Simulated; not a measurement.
A relaxed cell of SrMnO2 is given with its symmetry left out. The cell was found from a structure generator's guess, not taken from experiment.

Level of theory: DFT PBE, scalar-relativistic, plane waves, PAW. Cutoff 420 eV, Γ-centred mesh, Gaussian smearing, collinear spin.

```xyz
4
Lattice="3.3440 0.0000 0.0000 -1.6720 2.8960 0.0000 0.0000 0.0000 5.8640" Properties=species:S:1:pos:R:3 pbc="T T T"
Sr    0.0000    0.0000    2.9320
Mn    0.0000    0.0000    0.0000
O     1.6720    0.9653    4.5634
O     0.0000    1.9307    1.3006
```

Formation energies are uncorrected and refer to the elements' standard structures at the same level (O₂ as a molecule).

Question: Find its symmetry and describe it.

Answer: P-3m1 (No. 164). Conventional cell: a = 3.344 Å, c = 5.864 Å. Sr has 6 O at 2.53 Å and 2 Mn at 2.93 Å; around Mn lie 6 O at 2.33 Å and 2 Sr at 2.93 Å; around O lie 3 Mn at 2.33 Å and 3 Sr at 2.53 Å.

Question: How far does it lie from the elements in energy?

Answer: −1.703 eV/atom. Whether it is stable depends on the other phases of the system, which aren't compared here.

Question: Is it a metal?

Answer: No, the gap on the 12×12×6 mesh is 0.94 eV.

Question: Which magnetic moments does it keep?

Answer: 1.25 μB per atom net, the space between the atoms included; by site: Mn 4.2; O 0.1 (×2) μB.

The last run used collinear spin, a 12×12×6 mesh (in the run's order of axes) for its 4-atom cell and Gaussian smearing of 0.02 eV. Kohn–Sham gaps at this level usually fall short of measured ones. No Hubbard U is applied to the 3d shell of Mn. The magnetic state reached may not be the lowest. Symmetry constrained the relaxation, so the result can be a saddle point.

Wall time of the runs with 4 atoms in the input, where recorded: PBE single point, 8.8 s; PBE cell relaxation (2 runs), 80 to 83 s each. They ran on one thread of Intel Xeon at 2.5 GHz (Skylake/Cascade Lake). Launch command: `dft run input.yaml --threads 1 --pin off --max-ram 2560MiB --backend cpu --events-out ev --progress --plain --runs-dir out`. The times give a sense of scale, and aren't a controlled comparison. The hosts were shared, so the times are rough. The program was a development build.
